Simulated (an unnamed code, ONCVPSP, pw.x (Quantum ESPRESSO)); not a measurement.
## pw.x on fcc Ta: one setting changed

Potential: optimised norm-conserving Vanderbilt (ONCV), ONCVPSP 4.0.1.1 (patched build), PBE; core [Kr] 4d10 4f14, reference 5s2 5p6 5d3 6s2; waves: 5s+6s: rc 2.00 bohr, ncon 5, nbas 9, qcut 5 1/bohr, 2 projectors; 5p: rc 1.80 bohr, ncon 5, nbas 9, qcut 5.9 1/bohr, 2 projectors, debl 0.6 Ha; 5d: rc 2.05 bohr, ncon 3, nbas 8, qcut 5.5 1/bohr, 2 projectors, debl 2 Ha; local part: polynomial inside 1.50 bohr (lpopt 5, dvloc0 1 Ha); core correction: Teter function, fcfact 1.5, rcfact 1.2. In the p channel the program set the typed energies aside and used -1.448, 0.250 Ha.

The reference run (k-mesh 13³, cutoffs 140/560 Ry, Fermi–Dirac 0.01 Ry, mixing_beta 0.4, conv_thr 1e-9, no spin) gives -3.03 GPa at 18.931 Å³/atom, where all-electron LAPW gives -0.85 GPa. This run, with its own iteration cap, changes occupations to fixed, a wrong or extreme entry chosen on purpose.

```
&control
  calculation='scf', prefix='x', pseudo_dir='./', outdir='./tmp', tstress=.true., disk_io='none'
/
&system
  ibrav=0, nat=1, ntyp=1, ecutwfc=140, ecutrho=560, nbnd=14,
  occupations='fixed'
/
&electrons
  conv_thr=1e-09, mixing_beta=0.4, electron_maxstep=70
/
ATOMIC_SPECIES
Ta 1.0 Ta.UPF
CELL_PARAMETERS angstrom
  0.00000000 2.11534489 2.11534489
  2.11534489 0.00000000 2.11534489
  2.11534489 2.11534489 0.00000000
ATOMIC_POSITIONS crystal
Ta 0.0000 0.0000 0.0000
K_POINTS automatic
13 13 13 0 0 0
```

```bash
pw.x < Ta.scf.in > Ta.scf.out
```

How does the run end?

It stops with "electrons: charge is wrong: smearing is needed".

```
Message from routine setup:
     the system is metallic, specify occupations
     Message from routine setup:
     using ibrav=0 with symmetry is DISCOURAGED, use correct ibrav instead
     lattice parameter (alat)  =       5.6532  a.u.
     unit-cell volume          =     127.7527 (a.u.)^3
     number of electrons       =        13.00
     number of Kohn-Sham states=           14
     kinetic-energy cutoff     =     140.0000  Ry
     charge density cutoff     =     560.0000  Ry
     scf convergence threshold =      1.0E-09
     Exchange-correlation= PBE
     number of k points=    84
     iteration #  1     ecut=   140.00 Ry     beta= 0.40
     Error in routine electrons (1):
     charge is wrong: smearing is needed
```

The run took about 39 s on one core of a shared host (Neoverse-N1, 64 threads, 124 GiB, load 51).

The version of Quantum ESPRESSO was 7.5.
